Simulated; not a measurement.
Level of theory: DFT PBE, scalar-relativistic, plane waves, PAW. All cells share a 420 eV cutoff and Γ-centred k meshes spaced at most about 0.3 Å⁻¹ (about 0.25 or finer for metals, 2π included). No spin polarisation.

Temperature and zero-point effects are left out.

Question: Which of these relaxed structures of Sn2F is the lowest in energy?
1.

```
Sn F
1.0
     4.93310    0.00000    0.00000
    -2.46655    4.27219    0.00000
     0.00000    0.00000    3.14984
Sn F
2 1
Direct
  0.33333 0.66667 0.50000
  0.66667 0.33333 0.50000
  0.00000 0.00000 0.00000
```

2.

```
Sn F
1.0
     5.43496    0.00000    0.00000
     0.00000    5.43496    0.00000
     0.00000    0.00000    5.43496
Sn F
4 2
Cartesian
  1.3587 1.3587 1.3587
  1.3587 4.0762 4.0762
  4.0762 4.0762 1.3587
  4.0762 1.3587 4.0762
  0.0000 0.0000 0.0000
  2.7175 2.7175 2.7175
```

3.

```
Sn F
1.0
     5.01069    0.00000    0.00000
    -2.50534    4.33938    0.00000
     0.00000    0.00000    3.13864
Sn F
2 1
Direct
  0.33333 0.66667 0.00000
  0.66667 0.33333 0.00000
  0.00000 0.00000 0.00000
```

Answer: 2. The next of these, cell 3, lies 13 meV/atom higher. Forms: cell 2 cuprite type, Pn-3m; cell 3 P6/mmm; cell 1 P6/mmm. Counting F atoms around Sn (those within 1.25 times the shortest such distance or 1.15 times the sum of covalent radii, 1.27 where that leaves under three; the shortest distance is added where it exceeds 1.18 times the sum of covalent radii): cell 2 has Sn 2 from 2.4 Å; cell 3 has Sn 3 from 2.9 Å; cell 1 has Sn 6 from 3.3 Å. All come from invented guesses. The lowest form computed isn't among them: it has space group Immm (No. 71), 23.5 Å³/atom and lies 233 meV/atom below the best shown.

The k mesh leaves some 4 meV/atom of noise in the energy of each metallic cell. In P6/mmm at 22.7 Å³/atom, P6/mmm at 22.1 Å³/atom an odd number of electrons in the primitive cell allows no gap without spin; a larger cell or a magnetic state could open one. Cells relaxed within their symmetry can be saddle points. Some structure types and database cells were kept out of the candidates from the start, so a known form may be missing.
